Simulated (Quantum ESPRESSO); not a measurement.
# Grüneisen parameters and expansion of TePb (Fm-3m), part 3 of 9

Wanted: mode Grüneisen parameters of TePb and a free-energy fit over volumes.

Quantum ESPRESSO 7.5; DFT PBE+D3(BJ), scalar-relativistic, plane waves, GBRV ultrasoft pseudopotentials.

So far. Step 2 (Probe on a coarse mesh): The start is under 0.035 GPa at this level and looks like an insulator or semiconductor on this mesh. Step 3 (Relaxation): After the last step pw.x solved the final cell once more on a basis chosen for it, which moves the energy without moving the atoms.

## Step 4: Self-consistent run

A tight ground state at this cell gives the energy of this member; its pressure is the stress at this cutoff, which can carry an offset from the finite basis.

File scf.in:

```
&control
   calculation = 'scf'
   prefix = 'x'
   outdir = './tmp'
   pseudo_dir = './pseudo'
   tprnfor = .true.
   tstress = .true.
/
&system
   ibrav = 0
   nat = 2
   ntyp = 2
   ecutwfc = 40.0
   ecutrho = 240.0
   occupations = 'fixed'
   nbnd = 12
   vdw_corr = 'grimme-d3'
   dftd3_version = 4
   dftd3_threebody = .false.
/
&electrons
   conv_thr = 1.0d-12
   mixing_beta = 0.7
   electron_maxstep = 100
/
ATOMIC_SPECIES
 Te    127.6000  Te.upf
 Pb    207.2000  Pb.upf
CELL_PARAMETERS angstrom
     0.000000000    3.231167139    3.231167139
     3.231167139    0.000000000    3.231167139
     3.231167139    3.231167139    0.000000000
ATOMIC_POSITIONS crystal
 Te     0.500000000   0.500000000   0.500000000
 Pb     0.000000000   0.000000000   0.000000000
K_POINTS automatic
 8 8 8 0 0 0
```

Run with:

```console
$ OMP_NUM_THREADS=1 mpirun -n 8 pw.x -nk 8 -in scf.in > scf.out
```

Log:

```text
[banner, memory and clock lines left out]
Program PWSCF v.7.5

     Message from routine setup:
     using ibrav=0 with symmetry is DISCOURAGED, use correct ibrav instead

     G-vector sticks info

     bravais-lattice index     =            0
     lattice parameter (alat)  =       8.6352  a.u.
     unit-cell volume          =     455.3076 (a.u.)^3
     number of atoms/cell      =            2
     number of atomic types    =            2
     number of electrons       =        20.00
     number of Kohn-Sham states=           12
     kinetic-energy cutoff     =      40.0000  Ry
     charge density cutoff     =     240.0000  Ry
     scf convergence threshold =      1.0E-12
     mixing beta               =       0.7000
     number of iterations used =            8  plain     mixing
     Exchange-correlation= SLA  PW   PBE  PBE
                           (   1   4   3   4   0   0   0)

     celldm(1)=   8.635218  celldm(2)=   0.000000  celldm(3)=   0.000000
     celldm(4)=   0.000000  celldm(5)=   0.000000  celldm(6)=   0.000000

     crystal axes: (cart. coord. in units of alat)
               a(1) = (   0.000000   0.707107   0.707107 )
               a(2) = (   0.707107   0.000000   0.707107 )
               a(3) = (   0.707107   0.707107   0.000000 )

     reciprocal axes: (cart. coord. in units 2 pi/alat)
               b(1) = ( -0.707107  0.707107  0.707107 )
               b(2) = (  0.707107 -0.707107  0.707107 )
               b(3) = (  0.707107  0.707107 -0.707107 )

     PseudoPot. # 1 for Te read from file:
     ./pseudo/Te.upf
     Pseudo is Ultrasoft + core correction, Zval =  6.0
     Using radial grid of  891 points,  5 beta functions with:
                l(1) =   0
                l(2) =   0
                l(3) =   1
                l(4) =   1
                l(5) =   2
     Q(r) pseudized with  6 coefficients,  rinner =    1.800   1.800   1.800
                                                       1.800   1.800

     PseudoPot. # 2 for Pb read from file:
     ./pseudo/Pb.upf
     Pseudo is Ultrasoft + core correction, Zval = 14.0
     Using radial grid of  899 points,  6 beta functions with:
                l(1) =   0
                l(2) =   0
                l(3) =   1
                l(4) =   1
                l(5) =   2
                l(6) =   2
     Q(r) pseudized with  6 coefficients,  rinner =    1.000   1.000   1.000
                                                       1.000   1.000

     atomic species   valence    mass     pseudopotential
     Te                6.00   127.60000     Te( 1.00)
     Pb               14.00   207.20000     Pb( 1.00)

     48 Sym. Ops., with inversion, found

   Cartesian axes

     site n.     atom                  positions (alat units)
         1        Te     tau(   1) = (   0.7071068   0.7071068   0.7071068  )
         2        Pb     tau(   2) = (   0.0000000   0.0000000   0.0000000  )

     DFT-D3 Dispersion Correction (no 3-body):
       Reference C6 values for interpolation:

         atom   Coordination number   C6
         Te         0.000           851.07
         Te         0.981           850.20
         Te         1.964           837.16
         Pb         0.000          1477.63
         Pb         0.938          1266.00
         Pb         1.936          1088.91
         Pb         2.908          1048.37
         Pb         3.910           910.57

       Values used:

         atom   Coordination number  R0_AB[au]  C6      C8
         Te         4.173            3.676    837.16  84978.05
         Pb         4.293            4.041    910.68 144175.45

         Molecular C6 ( Ry / a.u.^6 ) =      3493.48

     number of k points=    29
                       cart. coord. in units 2pi/alat
        k(    1) = (   0.0000000   0.0000000   0.0000000), wk =   0.0039062
        k(    2) = (   0.0883883   0.0883883  -0.0883883), wk =   0.0312500
        k(    3) = (   0.1767767   0.1767767  -0.1767767), wk =   0.0312500
        k(    4) = (   0.2651650   0.2651650  -0.2651650), wk =   0.0312500
        k(    5) = (  -0.3535534  -0.3535534   0.3535534), wk =   0.0156250
        k(    6) = (   0.1767767   0.0000000   0.0000000), wk =   0.0234375
        k(    7) = (   0.2651650   0.0883883  -0.0883883), wk =   0.0937500
        k(    8) = (   0.3535534   0.1767767  -0.1767767), wk =   0.0937500
        k(    9) = (  -0.2651650  -0.4419417   0.4419417), wk =   0.0937500
        k(   10) = (  -0.1767767  -0.3535534   0.3535534), wk =   0.0937500
        k(   11) = (  -0.0883883  -0.2651650   0.2651650), wk =   0.0937500
        k(   12) = (   0.0000000  -0.1767767   0.1767767), wk =   0.0468750
        k(   13) = (   0.3535534   0.0000000   0.0000000), wk =   0.0234375
        k(   14) = (   0.4419417   0.0883883  -0.0883883), wk =   0.0937500
        k(   15) = (  -0.1767767  -0.5303301   0.5303301), wk =   0.0937500
        k(   16) = (  -0.0883883  -0.4419417   0.4419417), wk =   0.0937500
[...]
k(   22) = (   0.3535534   0.1767767   0.0000000), wk =   0.0937500
        k(   23) = (  -0.2651650  -0.4419417   0.6187184), wk =   0.1875000
        k(   24) = (  -0.1767767  -0.3535534   0.5303301), wk =   0.0937500
        k(   25) = (  -0.1767767  -0.5303301   0.7071068), wk =   0.0937500
        k(   26) = (  -0.0883883  -0.4419417   0.6187184), wk =   0.1875000
        k(   27) = (   0.0000000  -0.3535534   0.5303301), wk =   0.0937500
        k(   28) = (  -0.7071068   0.1767767  -0.0000000), wk =   0.0468750
        k(   29) = (  -0.7071068   0.3535534   0.0000000), wk =   0.0234375

     Dense  grid:    28571 G-vectors     FFT dimensions: (  45,  45,  45)

     Smooth grid:    15593 G-vectors     FFT dimensions: (  36,  36,  36)

     Check: negative core charge=   -0.000002

     Initial potential from superposition of free atoms

     starting charge      19.9974, renormalised to      20.0000

     negative rho (up, down):  1.625E-02 0.000E+00
     Starting wfcs are   13 randomized atomic wfcs

     per-process dynamical memory:    30.0 Mb

     Self-consistent Calculation

     iteration #  1     ecut=    40.00 Ry     beta= 0.70
     Davidson diagonalization with overlap
     ethr =  1.00E-02,  avg # of iterations =  2.2

     Threshold (ethr) on eigenvalues was too large:
     Diagonalizing with lowered threshold

     Davidson diagonalization with overlap
     ethr =  1.78E-04,  avg # of iterations =  2.6

     negative rho (up, down):  1.554E-02 0.000E+00

     total energy              =    -190.76129885 Ry
     estimated scf accuracy    <       0.03455645 Ry

     iteration #  2     ecut=    40.00 Ry     beta= 0.70
[...]
ethr =  2.60E-11,  avg # of iterations =  2.1

     negative rho (up, down):  1.600E-02 0.000E+00

     total energy              =    -190.77418730 Ry
     estimated scf accuracy    <          6.3E-09 Ry

     iteration # 10     ecut=    40.00 Ry     beta= 0.70
     Davidson diagonalization with overlap
     ethr =  2.60E-11,  avg # of iterations =  7.0

     negative rho (up, down):  1.601E-02 0.000E+00

     total energy              =    -190.77418729 Ry
     estimated scf accuracy    <          7.4E-09 Ry

     iteration # 11     ecut=    40.00 Ry     beta= 0.70
     Davidson diagonalization with overlap
     ethr =  2.60E-11,  avg # of iterations =  1.7

     negative rho (up, down):  1.601E-02 0.000E+00

     total energy              =    -190.77418729 Ry
     estimated scf accuracy    <          5.4E-10 Ry

     iteration # 12     ecut=    40.00 Ry     beta= 0.70
     Davidson diagonalization with overlap
     ethr =  2.69E-12,  avg # of iterations =  5.0

     negative rho (up, down):  1.601E-02 0.000E+00

     total energy              =    -190.77418729 Ry
     estimated scf accuracy    <          1.5E-11 Ry

     iteration # 13     ecut=    40.00 Ry     beta= 0.70
     Davidson diagonalization with overlap
     ethr =  1.00E-13,  avg # of iterations =  6.0

     negative rho (up, down):  1.601E-02 0.000E+00

     total energy              =    -190.77418729 Ry
     estimated scf accuracy    <          1.2E-12 Ry

     iteration # 14     ecut=    40.00 Ry     beta= 0.70
     Davidson diagonalization with overlap
     ethr =  1.00E-13,  avg # of iterations =  1.0

     negative rho (up, down):  1.601E-02 0.000E+00

     total energy              =    -190.77418729 Ry
     estimated scf accuracy    <          3.1E-12 Ry

     iteration # 15     ecut=    40.00 Ry     beta= 0.70
     Davidson diagonalization with overlap
     ethr =  1.00E-13,  avg # of iterations =  1.0

     negative rho (up, down):  1.601E-02 0.000E+00

     End of self-consistent calculation

          k = 0.0000 0.0000 0.0000 (  1917 PWs)   bands (ev):

    -9.2634  -9.2634  -9.2552  -9.2552  -9.2552  -4.5531   1.8629   6.1268
     6.1268   6.1268  11.6278  11.6278

          k = 0.0884 0.0884-0.0884 (  1946 PWs)   bands (ev):

    -9.2650  -9.2650  -9.2548  -9.2530  -9.2530  -4.4192   1.4289   6.1649
     6.1649   6.3653  10.8154  10.9863

          k = 0.1768 0.1768-0.1768 (  1949 PWs)   bands (ev):

    -9.2698  -9.2698  -9.2538  -9.2467  -9.2467  -4.0344   0.4537   6.2851
     6.2851   6.8079   9.6079   9.9132

          k = 0.2652 0.2652-0.2652 (  1943 PWs)   bands (ev):

    -9.2749  -9.2749  -9.2530  -9.2401  -9.2401  -3.4809  -0.5795   6.4690
     6.4690   7.2133   8.6526   9.0499

          k =-0.3536-0.3536 0.3536 (  1946 PWs)   bands (ev):

    -9.2771  -9.2771  -9.2526  -9.2373  -9.2373  -3.1214  -1.1165   6.5798
     6.5798   7.4779   8.1838   8.6997

          k = 0.1768 0.0000 0.0000 (  1957 PWs)   bands (ev):

    -9.2691  -9.2617  -9.2567  -9.2516  -9.2516  -4.3748   1.3658   5.8657
     5.8657   6.9267   9.7213  11.6374

          k = 0.2652 0.0884-0.0884 (  1948 PWs)   bands (ev):

    -9.2759  -9.2632  -9.2566  -9.2475  -9.2458  -4.0745   0.7053   5.7195
     5.7927   7.0554   9.0936  11.0420

          k = 0.3536 0.1768-0.1768 (  1952 PWs)   bands (ev):

    -9.2816  -9.2683  -9.2540  -9.2432  -9.2391  -3.5738  -0.2273   5.7861
     5.8838   6.5272   9.2771  10.2026

          k =-0.2652-0.4419 0.4419 (  1947 PWs)   bands (ev):

    -9.2831  -9.2731  -9.2514  -9.2401  -9.2365  -3.0979  -0.9548   5.5997
     6.0708   6.5426   9.1606   9.4567

          k =-0.1768-0.3536 0.3536 (  1949 PWs)   bands (ev):

    -9.2794  -9.2749  -9.2511  -9.2396  -9.2394  -3.2202  -0.7981   5.2672
     6.4753   7.0153   8.7173   8.9584

          k =-0.0884-0.2652 0.2652 (  1945 PWs)   bands (ev):

    -9.2730  -9.2725  -9.2527  -9.2456  -9.2423  -3.7548   0.0333   5.2442
     6.6871   7.3103   8.7459   9.0578

          k = 0.0000-0.1768 0.1768 (  1943 PWs)   bands (ev):

    -9.2691  -9.2664  -9.2546  -9.2512  -9.2478  -4.2014   0.8984   5.5818
     6.5054   6.9227   9.6437   9.8712

          k = 0.3536 0.0000 0.0000 (  1964 PWs)   bands (ev):

    -9.2878  -9.2602  -9.2577  -9.2426  -9.2426  -3.8712   0.6141   5.3168
     5.3168   6.0582  10.0531  11.4990

          k = 0.4419 0.0884-0.0884 (  1951 PWs)   bands (ev):

    -9.2974  -9.2599  -9.2589  -9.2386  -9.2369  -3.4709   0.1082   4.9567
     5.1800   5.3179  10.9926  11.3590

          k =-0.1768-0.5303 0.5303 (  1941 PWs)   bands (ev):

    -9.2993  -9.2638  -9.2552  -9.2385  -9.2342  -3.0234  -0.5403   4.2795
     5.3407   5.5809  10.6429  10.8821

          k =-0.0884-0.4419 0.4419 (  1946 PWs)   bands (ev):

    -9.2929  -9.2690  -9.2486  -9.2421  -9.2366  -2.9148  -0.7908   4.0495
     5.7816   6.1140   9.9222   9.9883

          k = 0.0000-0.3536 0.3536 (  1947 PWs)   bands (ev):

[...]
k = 0.5303-0.0000 0.0000 (  1964 PWs)   bands (ev):

[...]
k =-0.0884-0.6187 0.6187 (  1957 PWs)   bands (ev):

[...]
k = 0.0000-0.5303 0.5303 (  1926 PWs)   bands (ev):

[...]
k =-0.7071 0.0000 0.0000 (  1964 PWs)   bands (ev):

[...]
k = 0.3536 0.1768 0.0000 (  1944 PWs)   bands (ev):

    -9.2839  -9.2641  -9.2563  -9.2429  -9.2414  -3.7159   0.1820   5.0006
     6.0122   6.4244   9.6431  10.1902

          k =-0.2652-0.4419 0.6187 (  1945 PWs)   bands (ev):

    -9.2894  -9.2680  -9.2525  -9.2412  -9.2373  -3.2238  -0.4876   4.6562
     5.3357   6.7545   9.1712  10.5417

          k =-0.1768-0.3536 0.5303 (  1954 PWs)   bands (ev):

    -9.2912  -9.2700  -9.2488  -9.2431  -9.2351  -2.9300  -0.8591   4.6931
     4.8989   7.0039   8.7807  11.0165

          k =-0.1768-0.5303 0.7071 (  1944 PWs)   bands (ev):

    -9.3055  -9.2595  -9.2590  -9.2365  -9.2333  -3.1022  -0.1898   4.1094
     4.5168   5.7912  10.7315  11.4798

          k =-0.0884-0.4419 0.6187 (  1937 PWs)   bands (ev):

    -9.3049  -9.2634  -9.2534  -9.2407  -9.2313  -2.8086  -0.5434   3.6898
     4.3156   6.4732   9.7484  11.9633

          k = 0.0000-0.3536 0.5303 (  1930 PWs)   bands (ev):

    -9.2978  -9.2670  -9.2473  -9.2458  -9.2335  -2.8683  -0.6512   3.8699
     4.6171   7.0101   8.9959  11.5900

          k =-0.7071 0.1768-0.0000 (  1950 PWs)   bands (ev):

    -9.3162  -9.2601  -9.2571  -9.2347  -9.2292  -2.8010  -0.2046   3.1625
     4.3364   5.6152  11.1496  11.3441

          k =-0.7071 0.3536 0.0000 (  1912 PWs)   bands (ev):

    -9.3063  -9.2639  -9.2476  -9.2476  -9.2292  -2.7154  -0.5268   3.6834
     3.6834   7.1063   9.1319  12.6663

     highest occupied, lowest unoccupied level (ev):     7.4779    8.1838

!    total energy              =    -190.77418729 Ry
     estimated scf accuracy    <          4.1E-13 Ry

     The total energy is the sum of the following terms:
     one-electron contribution =     -45.94268542 Ry
     hartree contribution      =      35.15983827 Ry
     xc contribution           =     -77.83927946 Ry
     ewald contribution        =    -102.09292887 Ry
     DFT-D3 Dispersion         =      -0.05913181 Ry

     convergence has been achieved in  15 iterations

     negative rho (up, down):  1.601E-02 0.000E+00

     Forces acting on atoms (cartesian axes, Ry/au):

     atom    1 type  1   force =    -0.00000000   -0.00000000   -0.00000000
     atom    2 type  2   force =     0.00000000    0.00000000    0.00000000

     Total force =     0.000000     Total SCF correction =     0.000000

     Computing stress (Cartesian axis) and pressure

     negative rho (up, down):  1.601E-02 0.000E+00
          total   stress  (Ry/bohr**3)                   (kbar)     P=        0.08
   0.00000053   0.00000000   0.00000000            0.08        0.00        0.00
   0.00000000   0.00000053  -0.00000000            0.00        0.08       -0.00
   0.00000000  -0.00000000   0.00000053            0.00       -0.00        0.08

     XML data file, charge density, pseudopotentials, collected wavefunctions
```

Run time: 9.9 s. Hardware: 8 MPI ranks of Arm Neoverse N1, shared host; 78 s of CPU time.

On a basis chosen for the relaxed cell the pressure is 0.008 GPa, small enough for phonons.

## Step 5: Ph1.000 field d3hess

File d3hess.in:

```
&input
   prefix = 'x'
   outdir = './tmp'
   step = 0.001
/
```

Run with:

```console
$ d3hess.x -in d3hess.in > d3hess.out
```

Log:

```text
[banner, memory and clock lines left out]
Program d3hess v.7.5

     ./tmp/x.save/

     IMPORTANT: XC functional enforced from input :
     Exchange-correlation= PBE
                           (   1   4   3   4   0   0   0)
     Any further DFT definition will be discarded
     Please, verify this is what you really want

     G-vector sticks info

     Check: negative core charge=   -0.000002

     negative rho (up, down):  1.601E-02 0.000E+00

     Differentiation step:           0.001000000000
     DFT-D3 version:    4
     DFT-D3 threebody: F
     Using a general (and memory consuming) algorithm for any q

 |G(force)| =   1.0671727913565573E-002  supercell gradient
 |G(force)| =   7.9162451124960255E-008  supercell gradient for atoms in the unit cell
 |G(force)| =   7.9162451124960255E-008  unit cell gradient

     Number of images for CN:    6   6   6

     Number of images for VdW:   14  14  14

     DFT-D3 dispersion forces in the unit cell:
     atom    1 type  1   force =     0.00000003    0.00000003    0.00000003
     atom    2 type  2   force =    -0.00000003   -0.00000003   -0.00000003

     Number of cells replicated along each semiaxis:   14  14  14

     Number of cells used for Hessian allocations:   14  14  14
     Number of cells in the supercell (Hessian):     24389
     Number of atoms in the supercell (Hessian):     48778
     Hessian allocation dimensions:    878004

     Three body terms in DFT-D3 disabled for Hessian calculation
     Displacement step:    1   1  -1

 |G(force)| =   1.3598254689463175E-002  supercell gradient
 |G(force)| =   9.5385473379132131E-008  supercell gradient for atoms in the unit cell
 |G(force)| =   9.5385473379132131E-008  unit cell gradient
     Displacement step:    1   1   1

 |G(force)| =   1.3598412548814378E-002  supercell gradient
 |G(force)| =   2.0092524261685702E-007  supercell gradient for atoms in the unit cell
 |G(force)| =   2.0092524261685702E-007  unit cell gradient
 |H(unit cell)| =   2.4353673336619069E-007
     Displacement step:    1   2  -1

 |G(force)| =   1.3598254689463940E-002  supercell gradient
 |G(force)| =   9.5385473380096187E-008  supercell gradient for atoms in the unit cell
 |G(force)| =   9.5385473380096187E-008  unit cell gradient
     Displacement step:    1   2   1

 |G(force)| =   1.3598412548814593E-002  supercell gradient
 |G(force)| =   2.0092524261770525E-007  supercell gradient for atoms in the unit cell
 |G(force)| =   2.0092524261770525E-007  unit cell gradient
 |H(unit cell)| =   2.4353673336756924E-007
     Displacement step:    1   3  -1

 |G(force)| =   1.3598254689463251E-002  supercell gradient
 |G(force)| =   9.5385473379465968E-008  supercell gradient for atoms in the unit cell
 |G(force)| =   9.5385473379465968E-008  unit cell gradient
     Displacement step:    1   3   1

 |G(force)| =   1.3598412548813997E-002  supercell gradient
 |G(force)| =   2.0092524261680620E-007  supercell gradient for atoms in the unit cell
 |G(force)| =   2.0092524261680620E-007  unit cell gradient
 |H(unit cell)| =   2.4353673336811451E-007
     Displacement step:    2   1  -1

 |G(force)| =   1.0671969801700827E-002  supercell gradient
 |G(force)| =   1.5276289537944738E-007  supercell gradient for atoms in the unit cell
 |G(force)| =   1.5276289537944738E-007  unit cell gradient
     Displacement step:    2   1   1

 |G(force)| =   1.0671730930006599E-002  supercell gradient
 |G(force)| =   9.9997905564960751E-008  supercell gradient for atoms in the unit cell
 |G(force)| =   9.9997905564960751E-008  unit cell gradient
 |H(unit cell)| =   1.9998681827372402E-007
     Displacement step:    2   2  -1

 |G(force)| =   1.0671969801701087E-002  supercell gradient
 |G(force)| =   1.5276289537420226E-007  supercell gradient for atoms in the unit cell
 |G(force)| =   1.5276289537420226E-007  unit cell gradient
     Displacement step:    2   2   1

 |G(force)| =   1.0671730930006463E-002  supercell gradient
 |G(force)| =   9.9997905570158331E-008  supercell gradient for atoms in the unit cell
 |G(force)| =   9.9997905570158331E-008  unit cell gradient
 |H(unit cell)| =   1.9998681828186245E-007
     Displacement step:    2   3  -1

 |G(force)| =   1.0671969801701325E-002  supercell gradient
 |G(force)| =   1.5276289537775445E-007  supercell gradient for atoms in the unit cell
 |G(force)| =   1.5276289537775445E-007  unit cell gradient
     Displacement step:    2   3   1

 |G(force)| =   1.0671730930006347E-002  supercell gradient
 |G(force)| =   9.9997905566588246E-008  supercell gradient for atoms in the unit cell
 |G(force)| =   9.9997905566588246E-008  unit cell gradient
 |H(unit cell)| =   1.9998681827740819E-007

     Writing Hessian on file: ./tmp/x.hess
```

It took 2.5 s on 1 thread.

[end of part 3 of 9]

[Logs are printed without paths, hosts, clocks, repeated set-up lines and the standing remarks that a program may print on its own settings, such as how far it seeks lower states.]

[Hosts, paths, dates, database ids (printed as entryN), source tags and the programs' standing remarks are cut or masked in the printed files.]

[A step with changed settings may run another functional than the one named; its input shows which.]

[Of the runs on displaced cells, only some may be shown.]
